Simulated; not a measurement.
**Relaxing Be3Sb**

Level of theory: DFT PBE, scalar-relativistic, plane waves, PAW. Cutoff 420 eV, Γ-centred k mesh, Gaussian smearing, no spin polarisation in the final step.

Be3Sb was placed on the Na3As structure type (P6_3/mmc, No. 194), with Sb in place of As, Be in place of Na, at a guessed volume.

```
Be Sb
1.0
     4.26209    0.00000    0.00000
    -2.13105    3.69108    0.00000
     0.00000    0.00000    7.44598
Be Sb
6 2
Cartesian
  0.0000 0.0000 1.8615
  0.0000 0.0000 5.5845
  0.0000 2.4607 4.3432
  2.1310 1.2304 0.6203
  0.0000 2.4607 6.8257
  2.1310 1.2304 3.1027
  0.0000 2.4607 1.8615
  2.1310 1.2304 5.5845
```

Cell and atoms relax at zero pressure; the relaxation can't lower the symmetry of the start. After a coarse first stage the cell is made exact in the group found at 0.06 Å.

The zero of energy is the elements' standard structures at the same level; no fitted shifts are applied.

What does it relax into?

It keeps P6_3/mmc (No. 194). The result has the Na3As structure. Conventional cell: a = 4.500 Å, c = 6.862 Å. Be on Wyckoff site b (2 atoms of the primitive cell) is coordinated by 3 Sb at 2.60 Å and 6 Be at 2.79 Å; Be on Wyckoff site f (4 atoms of the primitive cell) is coordinated by 1 Be at 2.01 Å; Sb is coordinated by 2 Be at 2.42 Å, 3 Be at 2.60 Å and 6 Be at 2.79 Å.

Space group P6_3/mmc (No. 194). a = 4.500 Å, b = 4.500 Å, c = 6.862 Å, α = 90.00°, β = 90.00°, γ = 120.00°
```json
{"atom": "Be", "site": "2b", "symmetry": "-6m2", "x": "0.0000", "y": "0.0000", "z": "0.2500"}
{"atom": "Be", "site": "4f", "symmetry": "3m.", "x": "0.3333", "y": "0.6667", "z": "0.6033"}
{"atom": "Sb", "site": "2c", "symmetry": "-6m2", "x": "0.3333", "y": "0.6667", "z": "0.2500"}
```

What are its volume, energy, density and gap?

The volume per atom is 15.04 Å³. The density is 4.11 g/cm³ and the energy over the elements is 0.92 eV/atom. The gap on the 12×12×6 mesh is 0 eV (a metal).

The final run used a 12×12×6 mesh on its 8-atom cell and 0.10 eV smearing. For metals, differences of a few meV/atom aren't resolved. Spin–orbit coupling is left out. Symmetry constrained the relaxation, so the result can be a saddle point.

Cost: 3 runs of about 2 core-minutes in all, on Arm Neoverse V2 (shared hosts).